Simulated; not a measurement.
Computed with DFT PBE, scalar-relativistic, plane waves, PAW. All cells share a 420 eV cutoff and Γ-centred k meshes spaced at most about 0.3 Å⁻¹ (2π included). No spin polarisation.

These are static total energies at zero pressure.

Two forms of Cd3SeS2 were relaxed alike.

A.

```yaml
crystal:
  lattice:
    - [-2.12659, 6.38453, 3.00457]
    - [2.12659, -6.38453, 3.00457]
    - [2.12659, 6.38453, -3.00457]
  atoms:
    - { symbol: Cd, position: [0.08538, 0.25728, 0.82810] }
    - { symbol: Cd, position: [0.42918, 0.25728, 0.17190] }
    - { symbol: Cd, position: [0.73507, 0.23507, 0.50000] }
    - { symbol: Se, position: [0.00208, 0.00208, 0.00000] }
    - { symbol: S, position: [0.66703, 0.99915, 0.66788] }
    - { symbol: S, position: [0.33127, 0.99915, 0.33212] }
```

B.

```yaml
crystal:
  lattice:
    - [-2.12758, 2.12758, 9.01573]
    - [2.12758, -2.12758, 9.01573]
    - [2.12758, 2.12758, -9.01573]
  atoms:
    - { symbol: Cd, position: [0.83888, 0.83888, 0.00000] }
    - { symbol: Cd, position: [0.50000, 0.50000, 0.00000] }
    - { symbol: Cd, position: [0.16112, 0.16112, 0.00000] }
    - { symbol: Se, position: [0.25000, 0.75000, 0.50000] }
    - { symbol: S, position: [0.58045, 0.08045, 0.50000] }
    - { symbol: S, position: [0.91955, 0.41955, 0.50000] }
```

Question: Which arrangement of the elements on these sites is preferred, and by what margin?

Answer: They are level within the accuracy (1 meV/atom apart, with A the lower in these runs). The two share one framework of sites and differ in which element sits where. A has Se and S ordered on zinc blende sites, space group Imm2 (No. 44), 27.2 Å³/atom and a gap of 0.79 eV on its mesh; B has Se and S ordered on zinc blende sites, space group I-4m2 (No. 119), 27.2 Å³/atom and a gap of 0.80 eV. Counting S or Se atoms around Cd (for each partner element, those within 1.25 times its shortest distance or 1.15 times the sum of covalent radii, where it is the nearest in units of that sum or under 1.3), A and B both have Cd 4. In A, around Cd on a site of symmetry m lie 3 S at 2.57–2.58 Å and 1 Se at 2.68 Å; Se is surrounded by 4 Cd at 2.66–2.68 Å; S is surrounded by 4 Cd at 2.57–2.58 Å; 1 more site not described. In B, around Cd on a site of symmetry 2mm lie 2 S at 2.58 Å and 2 Se at 2.66 Å; Se has 4 Cd at 2.66 Å; S is surrounded by 4 Cd at 2.58 Å; 1 more site not described. Both come from invented guesses. Shaken at random and relaxed again, B came back.

Kohn–Sham gaps at this level usually fall short of measured ones. Cells without such a test can be saddle points.
